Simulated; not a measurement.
## Pd3Au, a known structure type with other elements, at an estimated volume

```yaml
crystal:
  lattice:
    - [3.77592, 0.00000, 0.00000]
    - [0.00000, 3.77592, 0.00000]
    - [0.00000, 0.00000, 3.77592]
  atoms:
    - { symbol: Au, position: [0.00000, 0.00000, 0.00000] }
    - { symbol: Pd, position: [0.00000, 0.50000, 0.50000] }
    - { symbol: Pd, position: [0.50000, 0.00000, 0.50000] }
    - { symbol: Pd, position: [0.50000, 0.50000, 0.00000] }
```

Single point with r2SCAN, no spin polarisation. Cutoff 500 eV, PAW datasets, 9×9×9 Γ-centred k mesh, gaussian filling (width 0.144 eV).

- Electronic structure: It is a metal, with about 4.2 states/eV a cell as the mean within 0.25 eV of the Fermi level, mostly Pd d (83 %).
- Formation energy: 0.16 eV an atom against the elements' usual phases (free molecules for gases, crystals otherwise, with no correction for O₂ or N₂), so at this geometry it isn't bound against them. Relaxing would lower it.
- Stress: The pressure is 38.1 GPa (compression positive), so with the atoms held at these fractions the cell would first expand.
- Contacts: Au–Pd at 2.67 Å: least valence density 0.38 e/Å³ and ELF 0.21 there. Pd–Pd at 2.67 Å: least valence density 0.34 e/Å³ and ELF 0.19 there. These are pseudo-fields; inside the PAW spheres they differ from the all-electron ones.
- Charges: Bader charges in e: Pd +0.05, Au -0.14. In the mean Pd gives up most and Au takes most.

Origin: a known structure type with other elements, at an estimated volume, so it need not be a known compound. Caveats: atoms or cell far from equilibrium.

Cost: the run behind this (4 atoms in its input) took 36 s on one thread (processor not recorded). The program was a development build.
